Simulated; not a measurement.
Mg₂Ge in the antifluorite structure, relaxed with r2SCAN, was run in a plane-wave code under altered settings. All numbers are computed, without spin polarisation but where a row says otherwise.

```yaml
crystal:
  lattice:
    - [0.00000, 3.18310, 3.18310]
    - [3.18310, 0.00000, 3.18310]
    - [3.18310, 3.18310, 0.00000]
  atoms:
    - { symbol: Ge, position: [0.00000, 0.00000, 0.00000] }
    - { symbol: Mg, position: [0.25000, 0.25000, 0.25000] }
    - { symbol: Mg, position: [0.75000, 0.75000, 0.75000] }
```

The base run's other keys:
```yaml
kpoints:
  mp_grid: { grid: [4, 4, 4] }
hamiltonian:
  xc: hse06
scf:
  occupations: { method: fermi_dirac, width: 0.02 }
  n_extra_bands: 4
```

It takes 18 iterations with 1243 plane waves at 420 eV and 8 k points, and leaves a mean stress of +0.29 GPa. The gap over this mesh is 0.517 eV.

Outcomes, with energy and stress as changes against the base:
```
                                  setting            outcome  ΔF (meV/atom)  Δ mean stress (GPa)  gap on the mesh (eV)  iterations
PBE hybrid, exx coeff 0.05, omega 0.5 1/Å          converged              –                 +0.8                 0.131          15
PBE hybrid, exx coeff -0.2, omega 0.1 1/Å            refused              –                    –                     –           –
 PBE hybrid, exx coeff 0.4, omega 0.3 1/Å          converged              –                 -0.2                 0.577          21
                     hamiltonian.xc: pbe0          converged              –                 -0.1                 1.144          20
           scf.occupations: gaussian 0.05          converged            0.0                  0.0                 0.517          18
                        basis.ecutwfc: 40  converged, warned        +941038              -2405.6                  none          20
```
A dash marks a value that wasn't obtained or can't be compared. Stress is positive in compression.

- PBE hybrid, exx coeff 0.05, omega 0.5 1/Å. That is 5 % exact exchange, screened with ω = 0.5 1/Å, against HSE06's 25 % screened at 0.208 1/Å. The mean stress moves by +0.8 GPa and the gap on the mesh by -0.385 eV (to 0.131). Totals of different functionals aren't comparable.
- PBE hybrid, exx coeff -0.2, omega 0.1 1/Å. It is rejected at once. Error: invalid value for `hamiltonian.xc.exx.coeff`: must be finite and in (0, 1]; got -0.2
- PBE hybrid, exx coeff 0.4, omega 0.3 1/Å. That is 40 % exact exchange, screened with ω = 0.3 1/Å, against HSE06's 25 % screened at 0.208 1/Å. The mean stress moves by -0.2 GPa and the gap on the mesh by +0.060 eV (to 0.577). Totals of different functionals aren't comparable.
- hamiltonian.xc: pbe0. The mean stress moves by -0.1 GPa and the gap on the mesh by +0.627 eV (to 1.144). It's another functional on the same cell, so totals aren't comparable.
- basis.ecutwfc: 40. 27 plane waves in place of 1243. The free energy moves by +941038 meV an atom and the mean stress by -2405.6 GPa. The basis is too small: these are errors of the cutoff. Warned: cutoff below recommended, filled band counts differ across k points.

Within 1 meV an atom, 0.1 GPa and 0.005 eV of the base stay: scf.occupations: gaussian 0.05.

The runs are scalar-relativistic, without spin-orbit coupling.

The program warns that its thresholds are loose for a hybrid's stress.

The meshes of the hybrids are coarse, so their gaps aren't converged to the digits shown.

Cost: 6 of the runs behind this (inputs of 3 atoms) took 3.5 to 20 s of wall time each (median 16 s), on 4 threads (processor not recorded). Among them: HSE06 single point, 16 s. Launch command: `dft run input.yaml --threads 4 --pin off --max-ram 3686MiB --backend cpu --events-out ev --progress --plain --runs-dir out`. The program was a development build.
